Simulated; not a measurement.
An input:

```yaml
crystal:
  lattice:
    - [2.6814165103, 0.0, 0.0]
    - [-1.3407082552, 2.3221748161, 0.0]
    - [0.0, 0.0, 5.030888215]
  atoms:
    - { symbol: Zn, position: [0.3333333333, 0.6666666667, 0.25] }
    - { symbol: Zn, position: [0.6666666667, 0.3333333333, 0.75] }
hamiltonian:
  xc: revpbe
  pseudopotentials:
    kind: paw_fr
    paw:
      Zn: "pseudopotentials/Zn.paw"
basis:
  ecutwfc: 420
  fft_grid_basis: typed
kpoints:
  mp_grid: { grid: [13, 13, 6], shift: [0, 0, 0] }
magnetization:
  noncollinear: true
  spin_orbit: true
scf:
  occupations: { method: fermi_dirac, width: 0.1 }
```

Output

```
Engine: dft, x86_64-unknown-linux-gnu
Pseudopotentials: kind: paw_fr
Pseudopotential: Zn, paw_fr, valence charge 12, recommended cutoff 420 eV (normal) 
Functional definition: revPBE
  parameter kappa = 1.245
  parameter beta = 0.06672455060314922
  exchange = pbe_x(kappa = kappa, mu = beta*pi^2/3)
  correlation = pbe_c(beta = beta)
non-collinear run that drives no moment, with spin-orbit: no starting moment large enough to seed its density (crystal.atoms[].spin), no starting occupations that ask for one, no magnetisation constraint and no magnetic field, so the semilocal B_xc is pinned to zero
Crystal: 2 atoms, lattice volume = 31.326 Å³
Basis set: ecut = 420 eV, 647 PW (Γ)
Bands: 32, of which v1, the nominal top of the filled ones, is band 24 counted from 1 (23 counted from 0)
Symmetry: 24 space group operations + 24 with time reversal
Magnetic group: BNS 194.264 (UNI 1494), of the structure as read, at distance tolerance 3.2e-5 Å
k-points: 84 of 1014
Projection manifold: j_resolved (fully-relativistic pseudo-atomic orbitals)
Non-local potential: Zn, projectors of the file, l = 0: 2, l = 1: 4, l = 2: 6, l = 3: 2
PAW form: soft (Blöchl's): semilocal exchange-correlation on the pseudo side does not see the compensation charge
PAW frozen core: Zn, regenerated for the run's functional, and the local potential with it (the file was generated under x = pbe(κ = 0.804, μ = 0.2195149727645171), c = pbe(β = 0.06672455060314922))
PAW one-centre angular grid: Zn, 590 points (default); XC on 64 Gauss nodes
Initial density: superposition of atomic densities (chi_scale 0.1, normalization cell)
Initial wavefunctions: pseudopotential atomic-orbital guess
Functional: x = revpbe(κ = 1.245, μ = 0.2195149727645171), c = pbe(β = 0.06672455060314922)
SCF iter   1: F=—  HF=-6646.092178 eV  |F-HF|=—  |Δ(HF+E_count)|=         —  Δρ=4.45e-2  dr2=5.79e-1  dr2_m=0.00e0 (ungated)  ethr=3.10e-3  |M|=0.00e0 ∫|m|=0.00e0 μB  |m|>n=0.0e0 m-floor=0.0e0 τ_xc=0.0e0  β_m=0.30  ⟨swp⟩=8.4  Hψ=8057  notcnv=0  defer=26
SCF iter   2: F=—  HF=-6645.974857 eV  |F-HF|=—  |Δ(HF+E_count)|=   1.17e-1  Δρ=2.58e-2  dr2=2.16e-1  dr2_m=0.00e0 (ungated)  ethr=2.41e-3  |M|=0.00e0 ∫|m|=0.00e0 μB  |m|>n=0.0e0 m-floor=0.0e0 τ_xc=0.0e0  β_m=0.43  ⟨swp⟩=3.0  Hψ=2749  notcnv=0  defer=168
SCF iter   3: F=—  HF=-6645.927509 eV  |F-HF|=—  |Δ(HF+E_count)|=   4.73e-2  Δρ=1.05e-2  dr2=2.80e-2  dr2_m=0.00e0 (ungated)  ethr=9.00e-4  |M|=0.00e0 ∫|m|=0.00e0 μB  |m|>n=0.0e0 m-floor=0.0e0 τ_xc=0.0e0  β_m=0.59  ⟨swp⟩=2.9  Hψ=2145  notcnv=0  defer=170
SCF iter   4: F=—  HF=-6645.923385 eV  |F-HF|=—  |Δ(HF+E_count)|=   4.12e-3  Δρ=2.87e-3  dr2=7.96e-4  dr2_m=0.00e0 (ungated)  ethr=1.17e-4  |M|=0.00e0 ∫|m|=0.00e0 μB  |m|>n=0.0e0 m-floor=0.0e0 τ_xc=0.0e0  β_m=0.79  ⟨swp⟩=2.3  Hψ=2539  notcnv=0  defer=170
SCF iter   5: F=—  HF=-6645.924381 eV  |F-HF|=—  |Δ(HF+E_count)|=   9.96e-4  Δρ=3.48e-4  dr2=1.59e-5  dr2_m=0.00e0 (ungated)  ethr=3.32e-6  |M|=0.00e0 ∫|m|=0.00e0 μB  |m|>n=0.0e0 m-floor=0.0e0 τ_xc=0.0e0  β_m=0.87  ⟨swp⟩=2.1  Hψ=2261  notcnv=0  defer=170
SCF iter   6: F=—  HF=-6645.924375 eV  |F-HF|=—  |Δ(HF+E_count)|=   6.07e-6  Δρ=5.90e-5  dr2=6.93e-7  dr2_m=0.00e0 (ungated)  ethr=6.64e-8  |M|=0.00e0 ∫|m|=0.00e0 μB  |m|>n=0.0e0 m-floor=0.0e0 τ_xc=0.0e0  β_m=0.88  ⟨swp⟩=2.0  Hψ=2157  notcnv=0  defer=170
SCF iter   7: F=-6645.924375 eV  HF=-6645.924375 eV  |F-HF|=3.06e-9  |Δ(HF+E_count)|=   4.73e-8  Δρ=4.86e-6  dr2=4.94e-9  dr2_m=0.00e0 (ungated)  ethr=4.17e-10  |M|=0.00e0 ∫|m|=0.00e0 μB  |m|>n=0.0e0 m-floor=0.0e0 τ_xc=0.0e0  ⟨swp⟩=3.2  Hψ=3795  notcnv=0
SCF 1 converged in 7 iterations: F = -6645.924375 eV  dr2 = 4.94e-9
SCF converged after 7 iterations
Magnetization: |M| = 0.0000 μB,  M = (+0.0000, +0.0000, +0.0000) μB
Absolute magnetization: 0.0000 μB (∫|m|)
  site 0: m = (+0.0000, +0.0000, +0.0000) μB, |m| = 0.0000 μB  (R = 1.11 Å)
  site 1: m = (+0.0000, +0.0000, +0.0000) μB, |m| = 0.0000 μB  (R = 1.11 Å)
Free energy (F): -6645.924375 eV
Harris-Foulkes:  -6645.924375 eV  (|F-HF|=3.06e-9)
Internal energy: -6645.913874 eV  (E = F + TS)
E sigma→0 (E₀):  -6645.919124 eV
Entropy (-TS):   -0.010501 eV (-5.250 meV/atom)
Fermi energy:    10.668403 eV
--- Per-component energies (eV) ---
  E_band       = 91.244742
  E_kinetic    = 261.068292
  E_local      = -3114.050486  (includes V_loc(G=0)·N_el)
  E_nonlocal   = 1221.395457
  E_hartree    = 1305.218398
  E_xc         = -275.459969
  E_vxc        = -103.887394  (∫ρ·V_xc dr)
  E_paw        = -3657.829031  (= ΣΔE_a)
  E_vpaw       = -783.722285  (= ΣTr[D̂ρ^β])
  E_aug_tail   = -0.000673  (compensation charges beyond the density's cutoff)
  E_ewald      = -2386.142258
  E_core_change = -0.113605  (= ΣΔE_core)
  E_smearing   = -0.010501  (= −TS)
  E_closure    = 0.000000  (closes the sum)
  Σ components = -6645.924375   (vs F -6645.924375, Δ=0.00e0)
```

Run time: a run of the calculation behind this (2 atoms in its input) needed 1.7 s of wall time on 4 threads (processor not recorded). The program was a development build.
